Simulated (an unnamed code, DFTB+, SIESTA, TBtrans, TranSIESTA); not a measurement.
## Transport through Li chain with one O atom in line (relaxed at zero bias, lead layers held)

Which level of theory is enough for the transmission of Li chain with one O atom in line (relaxed at zero bias, lead layers held)? The current runs along the third cell vector; the first and last atoms are layers of the leads.

Calculated with SIESTA 5.4.2, the unnamed code, TranSIESTA 5.4.2, TBtrans 5.4.2 and DFTB+ 25.1; PBE, numerical atomic orbitals (DZP), PseudoDojo norm-conserving files converted to PSML; other levels are named step by step, in the first sound run; inputs show where later runs differ.

## (1) The structure

The cell holds 11 atoms: 10 Li and 1 O. Its edges and angles: a = 9.000 Å, b = 9.000 Å, c = 30.277 Å, α = 90.0°, β = 90.0°, γ = 90.0°. Regions: left electrode layer, 3 atoms (3 Li); scattering region, 5 atoms (4 Li and 1 O); right electrode layer, 3 atoms (3 Li). Vacuum lies along a and b. The structure's axis is c.

## (2) Relaxation with the leads held

The cell was put together by a script, and a conductance hangs on how the channel binds, so the channel relaxes first, in a cell of fixed length. The input lists the atoms that are held; the electrode layers are among them, since they must match the electrode run.

Contents of RELAX.fdf:

```
SystemLabel RELAX
NumberOfAtoms 11
NumberOfSpecies 2
%block ChemicalSpeciesLabel
  1 3 Li
  2 8 O
%endblock ChemicalSpeciesLabel
LatticeConstant 1.0 Ang
%block LatticeVectors
  9.000000 0.000000 0.000000
  0.000000 9.000000 0.000000
  0.000000 0.000000 30.277200
%endblock LatticeVectors
AtomicCoordinatesFormat Ang
%block AtomicCoordinatesAndAtomicSpecies
  4.500000 4.500000 1.475000 1
  4.500000 4.500000 4.425000 1
  4.500000 4.500000 7.375000 1
  4.500000 4.500000 10.325000 1
  4.500000 4.500000 13.275000 1
  4.500000 4.500000 15.138600 2
  4.500000 4.500000 17.002200 1
  4.500000 4.500000 19.952200 1
  4.500000 4.500000 22.902200 1
  4.500000 4.500000 25.852200 1
  4.500000 4.500000 28.802200 1
%endblock AtomicCoordinatesAndAtomicSpecies
XC.Functional GGA
XC.Authors PBE
PAO.BasisSize DZP
PAO.EnergyShift 0.01 Ry
PAO.SplitNorm 0.15
Mesh.Cutoff 300 Ry
ElectronicTemperature 800 K
Spin non-polarized
MaxSCFIterations 100
SCF.MustConverge false
SCF.DM.Tolerance 0.0002
SCF.H.Tolerance 0.002 eV
SCF.Mixer.Method Pulay
SCF.Mixer.Weight 0.1
SCF.Mixer.History 10
WriteMullikenPop 1
PAO.Polarization.NonPerturbative true
%block kgrid.MonkhorstPack
  1 0 0 0.0
  0 1 0 0.0
  0 0 3 0.0
%endblock kgrid.MonkhorstPack
MD.TypeOfRun Broyden
MD.Steps 40
MD.MaxForceTol 0.05 eV/Ang
MD.MaxDispl 0.15 Ang
Geometry.Must.Converge false
WriteForces true
WriteMDXmol true
%block Geometry.Constraints
  atom [1 -- 3]
  atom [9 -- 11]
%endblock Geometry.Constraints
```

Started as:

```console
$ OMP_NUM_THREADS=1 mpirun -n 2 siesta RELAX.fdf > relax.out
```

Numbers of over 12 decimals in the logs are rounded to 6 here.

The log of the run:

```text
[set-up: chosen lines alone; mixer, timer, moment and ruler lines and repeats of a warning are left out throughout]
                           *  WELCOME TO SIESTA  *
reinit: Reading from file RELAX.fdf
reinit: System Label: RELAX
Semicore shell(s) with  2 electrons included in the valence for Li
%block PAO.Basis                 # Define Basis set
# WARNING: This information might be incomplete!
Li                    3                    # Species label, number of l-shells
 n=1   0   1                         # n, l, Nzeta
   2.447
   1.000
 n=2   0   2                         # n, l, Nzeta
   8.986      6.783
   1.000      1.000
 n=2   1   1                         # n, l, Nzeta
   8.986
   1.000
O                     3                    # Species label, number of l-shells
 n=2   0   2                         # n, l, Nzeta
   3.532      2.299
   1.000      1.000
 n=2   1   2                         # n, l, Nzeta
   4.300      2.782
   1.000      1.000
 n=3   2   1                         # n, l, Nzeta
   4.300
   1.000
%endblock PAO.Basis
siesta: System type = bulk
initatomlists: Number of atoms, orbitals, and projectors:     11    73    93
redata: Spin configuration                          = none
redata: Mesh Cutoff                                 =   300.0000 Ry
redata: Max. number of SCF Iter                     =      100
Total number of electrons:    36.000000
siesta: k-grid: Number of k-points = 2
  [ 1 -- 3 ]
  [ 9 -- 11 ]
                        Begin Broyden opt. move =      0
Attempting to read DM from file... Failed...
InitMesh: MESH = 96 x 96 x 320 = 2949120
InitMesh: Mesh cutoff (required, used) =   300.000   308.724 Ry
[...]
iscf     Eharris(eV)        E_KS(eV)     FreeEng(eV)     dDmax    Ef(eV) dHmax(eV)
   scf:    1    -2365.378697    -2385.546421    -2385.660354  0.813145 -3.776399 28.902384
   scf:    2    -2392.079695    -2391.024237    -2391.128879  0.152804 -3.766075 16.556147
   scf:    3    -2393.922120    -2394.517048    -2394.619568  0.135458 -3.761429 10.381076
   scf:    4    -2066.594202    -2294.800587    -2294.920581  2.114304 -3.108845 69.779562
   scf:    5    -2361.964470    -2394.441289    -2394.546421  2.108074 -3.741258 11.710876
   scf:    6    -2394.743314    -2394.603418    -2394.712119  0.036567 -3.702695 10.961564
   scf:    7    -2392.931952    -2393.824729    -2393.938904  0.049234 -3.640684 13.381702
   scf:    8    -2397.133528    -2395.839310    -2395.975002  0.128851 -3.579875  5.959496
   scf:    9    -2394.169062    -2395.093652    -2395.207252  0.061345 -3.592663  9.303519
   scf:   10    -2395.433096    -2395.265889    -2395.378100  0.012448 -3.592961  8.732857
   scf:   11    -2395.888180    -2395.587375    -2395.705834  0.025062 -3.593961  7.522024
   scf:   12    -2395.774202    -2395.681839    -2395.803740  0.009028 -3.594350  7.164393
[... 238 or more further cycles, with the geometry moves between them ...]
   scf:    1    -2396.582601    -2397.200610    -2397.333564  0.036730 -3.559487  1.728186
   scf:    2    -1990.271917    -2262.106448    -2262.215221  1.826918 -2.879987 78.207084
   scf:    3    -2397.128303    -2397.240726    -2397.382793  1.805562 -3.553613  0.770980
   scf:    4    -2397.240048    -2397.245994    -2397.395152  0.017460 -3.549074  0.034540
   scf:    5    -2397.247039    -2397.246551    -2397.395044  0.001377 -3.549879  0.084156
   scf:    6    -2397.245869    -2397.246302    -2397.395193  0.002215 -3.551481  0.008759
   scf:    7    -2397.245703    -2397.246007    -2397.395190  0.000332 -3.551865  0.023387
   scf:    8    -2397.246329    -2397.246173    -2397.395202  0.000583 -3.552391  0.003696
   scf:    9    -2397.246561    -2397.246372    -2397.395193  0.000551 -3.552766  0.021927
   scf:   10    -2397.245786    -2397.246088    -2397.395201  0.000707 -3.552515  0.008390
mix: Pulay -- inversion failed, > SVD [rank/size] 4 / 9
   scf:   11    -2397.246176    -2397.246132    -2397.395202  0.000105 -3.552529  0.003891
   scf:   12    -2397.246240    -2397.246187    -2397.395202  0.000115 -3.552471  0.000884
SCF Convergence by DM+H criterion
max |DM_out - DM_in|         :     0.0001150652
max |H_out - H_in|      (eV) :     0.0008839736
SCF cycle converged after 12 iterations
[...]
siesta: E_KS(eV) =            -2397.2462
[...]
Max    0.013957    constrained
[...]
outcoor: Relaxed atomic coordinates (Ang):
[...]
siesta: Final energy (eV):
siesta:  Band Struct. =   -1115.836363
siesta:       Kinetic =    1711.468079
siesta:       Hartree =    1422.907416
siesta:         Edftu =       0.000000
siesta:       Eso     =       0.000000
siesta:    Ext. field =       0.000000
siesta:         Exch. =    -528.898807
siesta:         Corr. =     -27.770832
siesta:     Bulk bias =       0.000000
siesta:   Exch.-corr. =    -556.669639
siesta:  Ion-electron =   -4977.015679
siesta:       Ion-ion =       2.063636
siesta:       Ekinion =       0.000000
siesta: D3 dispersion =       0.000000
siesta:         Total =   -2397.246187
siesta:         Fermi =      -3.552471
siesta: Atomic forces (eV/Ang):
siesta:      1   -0.000000    0.000000    0.051623
siesta:      2    0.000000   -0.000000   -0.075319
siesta:      3   -0.000000    0.000000    0.025857
siesta:      4   -0.000000    0.000000   -0.013956
siesta:      5    0.000000   -0.000000    0.005604
siesta:      6    0.000000    0.000000    0.000009
siesta:      7    0.000000    0.000000   -0.005614
siesta:      8   -0.000000   -0.000000    0.013957
siesta:      9   -0.000000   -0.000000   -0.025858
siesta:     10    0.000000   -0.000000    0.075319
siesta:     11    0.000000    0.000000   -0.051622
siesta: ----------------------------------------
siesta:    Tot    0.000000   -0.000000    0.000000
[...]
WARNING: BASIS_ENTHALPY and BASIS_HARRIS_ENTHALPY files are deprecated. They will be removed in future releases.
[...]
Mulliken Atomic Populations:
Atom #   charge [q] valence [e]  Species
     1    -0.001203    3.001203  Li
     2     0.003414    2.996586  Li
     3     0.012462    2.987538  Li
     4     0.086074    2.913926  Li
     5     0.214637    2.785363  Li
     6    -0.630767    6.630767  O
     7     0.214636    2.785364  Li
     8     0.086074    2.913926  Li
     9     0.012461    2.987539  Li
    10     0.003414    2.996586  Li
    11    -0.001203    3.001203  Li
--------------------
 Total     0.000000
[...]
Job completed
Job completed
```

Step by step:

```csv
step,energy less that of the first step (eV)
1,0.0000
2,-0.1492
3,-0.1273
4,-0.0715
5,0.0076
6,0.1051
7,0.0435
8,0.6804
9,-0.5589
```

The atoms that moved most (Å):

```csv
atom,dx,dy,dz,length
Li5,0.000,0.000,0.217,0.217
Li7,0.000,0.000,-0.217,0.217
Li4,0.000,0.000,-0.120,0.120
Li8,0.000,0.000,0.120,0.120
```

Numbers from this step:

* free energy: -2397.3952 eV
* Fermi energy: -3.552 eV
* orbitals: 73
* largest force component on a free atom: 0.01396 eV/Å
* geometry steps: 10

The path lists 9 of the run's 10 geometries; the energy of the last one is missing from the table. From the first geometry to the last the energy changes by -0.565 eV.

## (3) The same cell by plane waves

This step: PBE, plane waves with PAW; transmission by layers (unnamed code).

Plane waves have no basis tied to the atoms, so this run checks the orbital bases from outside. It uses PAW potentials and a periodic cell whose end atoms stand for the leads. Level: PBE, plane waves with PAW; transmission by layers.

Contents of input.yaml:

```yaml
crystal:
  lattice:
    - [9.0, 0.0, 0.0]
    - [0.0, 9.0, 0.0]
    - [0.0, 0.0, 30.2772]
  atoms:
    - { symbol: Li, position: [0.5000000001, 0.5000000001, 0.048716526] }
    - { symbol: Li, position: [0.5000000001, 0.5000000001, 0.1461495779] }
    - { symbol: Li, position: [0.5000000001, 0.5000000001, 0.2435826299] }
    - { symbol: Li, position: [0.5000000005, 0.4999999996, 0.3370600535] }
    - { symbol: Li, position: [0.4999999975, 0.4999999999, 0.4456147119] }
    - { symbol: O, position: [0.4999999982, 0.5000000001, 0.5000000368] }
    - { symbol: Li, position: [0.4999999956, 0.4999999988, 0.554385384] }
    - { symbol: Li, position: [0.4999999999, 0.4999999999, 0.662939913] }
    - { symbol: Li, position: [0.5000000001, 0.5000000001, 0.7564173703] }
    - { symbol: Li, position: [0.5000000001, 0.5000000001, 0.8538504223] }
    - { symbol: Li, position: [0.5000000001, 0.5000000001, 0.9512834742] }
kpoints:
  mp_grid: { grid: [1, 1, 3] }
hamiltonian:
  xc: pbe
scf:
  occupations: { method: fermi_dirac, width: 0.05 }
output:
  transmission:
    leads: [[0, 1]]
    e_range: [-2.0, 2.0]
    de: 0.05
    kmesh: [1, 1]
    reduced_basis: true
  write_potential: true
  write_density: true
  volumetric_format: npy
```

Started as:

```console
$ dft run input.yaml --threads 2 --pin off --max-ram 4096MiB --backend cpu --events-out ev --progress --plain --runs-dir out
```

The log of the run:

```text
Warning: the atoms were moved onto the symmetric positions of the space group found under crystal.symmetry.tolerance 1.0e-5 (fractional; no operation is sought that the atoms, as they stand in a round, miss by more than twice it, and no atom is moved by as much as it), and the run uses the moved positions. Before a round's move an operation carried an atom to 2.35e-6 Å from where it should land, the largest such dist [...]
Engine: dft, x86_64-unknown-linux-gnu
Pseudopotentials: kind: paw
Pseudopotential: Li, paw, valence charge 3, recommended cutoff 420 eV (normal), Li.paw
Pseudopotential: O, paw, valence charge 6, recommended cutoff 420 eV (normal), O.paw
Functional definition: PBE
  parameter kappa = 0.804
  parameter beta = 0.066725
  exchange = pbe_x(kappa = kappa, mu = beta*pi^2/3)
  correlation = pbe_c(beta = beta)
Crystal: 11 atoms, lattice volume = 2452.453 Å³
Basis set: ecut = 420 eV, 47849 PW (Γ)
Bands: 29, of which v1, the nominal top of the filled ones, is band 18 counted from 1 (17 counted from 0)
Symmetry: 16 space group operations
Space group: P4/mmm (ITA 123), of the structure as read, at distance tolerance 1.3e-4 Å
k-points: 2 of 3
Non-local potential: Li, projectors of the file, l = 0: 3, l = 1: 2, l = 2: 1
Non-local potential: O, projectors of the file, l = 0: 2, l = 1: 2, l = 2: 1
PAW form: soft (Blöchl's): semilocal exchange-correlation on the pseudo side does not see the compensation charge
PAW one-centre angular grid: Li, 110 points (default); XC on 64 Gauss nodes
PAW one-centre angular grid: O, 110 points (default); XC on 64 Gauss nodes
Initial density: superposition of atomic densities (neutral atoms: chi_scale 0, normalization atom), corrected by the library's trained network
Initial wavefunctions: pseudopotential atomic-orbital guess
Functional: x = pbe(κ = 0.804, μ = 0.219515), c = pbe(β = 0.066725)
SCF iter   1: F=—  HF=-2604.614479 eV  |F-HF|=—  |Δ(HF+E_count)|=         —  Δρ=4.42e-3  dr2=1.36e0  ethr=1.77e-3  ⟨swp⟩=14.5  Hψ=434  notcnv=0
preconditioner: auto → LDOS  [insulator: Δε(μ)=0.314 eV  Ē_g=2.035 eV  σ=0.050 eV  W_gap=0.92  n_scr=92 (ndim 8)  ℏωp=2.8 eV  f_vac=0.609  D(μ)=2.99/eV (n_scr^D=4)  ε∞_Penn≈2.9  β→1.0]
SCF iter   2: F=—  HF=-2608.027209 eV  |F-HF|=—  |Δ(HF+E_count)|=    3.41e0  Δρ=4.64e-2  dr2=1.69e2  ethr=1.77e-3  ⟨swp⟩=4.5  Hψ=127  notcnv=0  defer=4  recentre
SCF iter   3: F=—  HF=-2604.585670 eV  |F-HF|=—  |Δ(HF+E_count)|=    3.44e0  Δρ=4.06e-3  dr2=1.18e0  ethr=1.77e-3  ⟨swp⟩=3.5  Hψ=147  notcnv=0
SCF iter   4: F=—  HF=-2604.518501 eV  |F-HF|=—  |Δ(HF+E_count)|=   6.72e-2  Δρ=3.33e-3  dr2=8.77e-1  ethr=1.77e-3  ⟨swp⟩=1.0  Hψ=74  notcnv=0
SCF iter   5: F=—  HF=-2604.430655 eV  |F-HF|=—  |Δ(HF+E_count)|=   8.78e-2  Δρ=2.24e-3  dr2=4.10e-1  ethr=1.77e-3  ⟨swp⟩=1.0  Hψ=54  notcnv=0
SCF iter   6: F=—  HF=-2604.412187 eV  |F-HF|=—  |Δ(HF+E_count)|=   1.85e-2  Δρ=3.82e-4  dr2=2.35e-2  ethr=1.14e-3  ⟨swp⟩=1.0  Hψ=74  notcnv=0  defer=1
SCF iter   7: F=—  HF=-2604.416656 eV  |F-HF|=—  |Δ(HF+E_count)|=   4.47e-3  Δρ=1.83e-3  dr2=2.02e-1  ethr=6.54e-5  ⟨swp⟩=2.0  Hψ=69  notcnv=0  defer=4
SCF iter   8: F=—  HF=-2604.414269 eV  |F-HF|=—  |Δ(HF+E_count)|=   2.39e-3  Δρ=1.12e-3  dr2=4.21e-2  ethr=6.54e-5  ⟨swp⟩=2.0  Hψ=70  notcnv=0  defer=4
SCF iter   9: F=—  HF=-2604.413310 eV  |F-HF|=—  |Δ(HF+E_count)|=   9.58e-4  Δρ=3.80e-4  dr2=2.33e-3  ethr=6.54e-5  ⟨swp⟩=1.0  Hψ=54  notcnv=0  defer=4
SCF iter  10: F=—  HF=-2604.413378 eV  |F-HF|=—  |Δ(HF+E_count)|=   6.72e-5  Δρ=1.93e-4  dr2=2.38e-3  ethr=6.48e-6  ⟨swp⟩=2.0  Hψ=70  notcnv=0  defer=4
SCF iter  11: F=—  HF=-2604.413343 eV  |F-HF|=—  |Δ(HF+E_count)|=   3.47e-5  Δρ=8.31e-5  dr2=7.08e-4  ethr=6.48e-6  ⟨swp⟩=1.0  Hψ=54  notcnv=0  defer=4
SCF iter  12: F=—  HF=-2604.413325 eV  |F-HF|=—  |Δ(HF+E_count)|=   1.80e-5  Δρ=5.26e-5  dr2=1.99e-4  ethr=1.97e-6  ⟨swp⟩=1.0  Hψ=54  notcnv=0  defer=4
SCF iter  13: F=—  HF=-2604.413328 eV  |F-HF|=—  |Δ(HF+E_count)|=   2.82e-6  Δρ=9.53e-6  dr2=8.25e-6  ethr=5.51e-7  ⟨swp⟩=1.0  Hψ=54  notcnv=0  defer=4
SCF iter  14: F=—  HF=-2604.413378 eV  |F-HF|=—  |Δ(HF+E_count)|=   4.99e-5  Δρ=6.54e-6  dr2=1.59e-6  ethr=2.29e-8  ⟨swp⟩=1.0  Hψ=58  notcnv=0  defer=4
SCF iter  15: F=—  HF=-2604.413378 eV  |F-HF|=—  |Δ(HF+E_count)|=   9.88e-8  Δρ=1.85e-6  dr2=2.73e-7  ethr=4.43e-9  ⟨swp⟩=2.0  Hψ=70  notcnv=0  defer=4
SCF iter  16: F=-2604.413378 eV  HF=-2604.413378 eV  |F-HF|=3.04e-9  |Δ(HF+E_count)|=   3.18e-9  Δρ=3.87e-7  dr2=5.88e-9  ethr=2.78e-10  ⟨swp⟩=17.5  Hψ=157  notcnv=0
SCF 1 converged in 16 iterations: F = -2604.413378 eV  dr2 = 5.88e-9
  greatest PAW one-centre occupation: 1.000 electrons in one spin orbital (limit 2), on the Li atom at site 6 (counted from 0), in its partial waves of l = 0
transmission: 38 of 228 steps passed
transmission: 76 of 228 steps passed
[...]
transmission: 228 of 228 steps passed
WARN: The output density's exchange-correlation potential varies sharply where the density is thin. Do not read a vacuum level from v_tot or v_xc, or from such a field of the output density. On a cell that repeats whose density bears no net charge and no dipole along the vacuum's axis use v_es (v_loc + v_h of the components); under efield.dipole_correction with no amplitude use v_es + v_field, which holds any externa [...]
SCF converged after 16 iterations
Free energy (F): -2604.413378 eV
Harris-Foulkes:  -2604.413378 eV  (|F-HF|=3.04e-9)
Internal energy: -2604.327530 eV  (E = F + TS)
E sigma→0 (E₀):  -2604.370454 eV
Entropy (-TS):   -0.085848 eV (-7.804 meV/atom)
Fermi energy:    -3.008976 eV
--- Per-component energies (eV) ---
  E_band       = -1091.769636
  E_kinetic    = 375.932982
  E_local      = -3475.987281  (includes V_loc(G=0)·N_el)
  E_nonlocal   = -283.913148
  E_hartree    = 1330.938669
  E_xc         = -163.496665
  E_vxc        = -209.010525  (∫ρ·V_xc dr)
  E_paw        = -367.411102  (= ΣΔE_a)
  E_vpaw       = -160.672663  (= ΣTr[D̂ρ^β])
  E_aug_tail   = 0.002512  (compensation charges beyond the density's cutoff)
  E_ewald      = -20.393497
  E_smearing   = -0.085848  (= −TS)
  E_closure    = -0.000000  (closes the sum)
  Σ components = -2604.413378   (vs F -2604.413378, Δ=0.00e0)
--- Band table (eV) ---
  k-point 0: bands = [... 14 lower, -3.4585, -3.1923, -3.1592, -3.1592, -2.9122, -2.5229, -2.1787, -1.8512, ... 7 higher]
  k-point 1: bands = [... 14 lower, -3.4569, -3.1957, -3.1592, -3.1592, -2.9066, -2.5325, -2.1625, -1.8720, ... 7 higher]
--- Transmission ---
  basis      : 717 plane waves across, 38 finite elements along
  points     : 1, standing for a mesh of 1 x 1
  energies   : 81 from -2.000000 to 2.000000 eV about the Fermi level, 0.050000 eV apart; the leads are filled to 0.000000 eV, and channels, transmission and decay are at 0.000000 eV
  crystal 0  : Li1, at the sites [0, 1], period 2.9500 Å, over 17.70 Å; its Hamiltonian steps by up to 13.1 meV
    offset         : up to 0.0000 Å between an atom of the period and one for which it stands
    channels       : 1.000000e0 a spin
    conductance    : none, the energies end too early or step too widely for 300 K: set another output.transmission.e_range or a lower de, or, where they end at an eighth of basis.ecutwfc, a higher one
  junction   : crystal 0 to crystal 0, -0.00 to 27.33 Å
    transmission   : 1.196509e-3 a spin
    error estimate : 2.167634e-8 a spin from the reduction of the transverse basis, at the most 3.898962e-6 at 1.350000 eV
    conductance    : none, the energies end too early or step too widely for 300 K: set another output.transmission.e_range or a lower de, or, where they end at an eighth of basis.ecutwfc, a higher one
```

The job ended after 2.4 min (2 threads; peak memory 1.8 GiB; 3.7 min of CPU time).

This step gave:

| Quantity | Value |
| --- | --- |
| free energy | -2604.4134 eV |
| transmission at the Fermi level | 0.001197 |

One spin. The transmission by energy, zero at the Fermi level:

```csv
energy (eV),transmission
-2.000,0
-1.800,0
-1.600,0
-1.400,0
-1.200,0
-1.000,0
-0.800,0
-0.600,1.7e-4
-0.400,2.4e-4
-0.200,6.4e-4
0.000,0.00120
0.200,0.00137
0.400,0.00198
0.600,0.00413
0.800,0.00930
1.000,0.0175
1.200,0.0348
1.300,0.0488
1.400,0
1.600,7.4e-4
1.800,0.00140
2.000,0.00169
```

One spin. The open channels of the lead by energy, zero at the Fermi level:

```csv
energy (eV),open channels of the lead
-0.800,0
-0.600,1
-0.400,1
-0.200,1
0.000,1
0.200,1
0.400,1
0.600,1
0.800,1
1.000,1
1.200,1
1.400,0
1.600,2
1.800,2
2.000,2
```

The transmission at the Fermi level is 0.00120.

(Continued in part 2 of 6.)

[Logs are printed without paths, hosts, clocks, repeated set-up lines and the standing remarks that a program may print on its own settings, such as how far it seeks lower states.]

[Hosts, paths, dates, database ids (printed as entryN), source tags and the programs' standing remarks are cut or masked in the printed files.]

[The hand estimate by Mott's formula is printed only where it lies within 25 % of the full integral.]
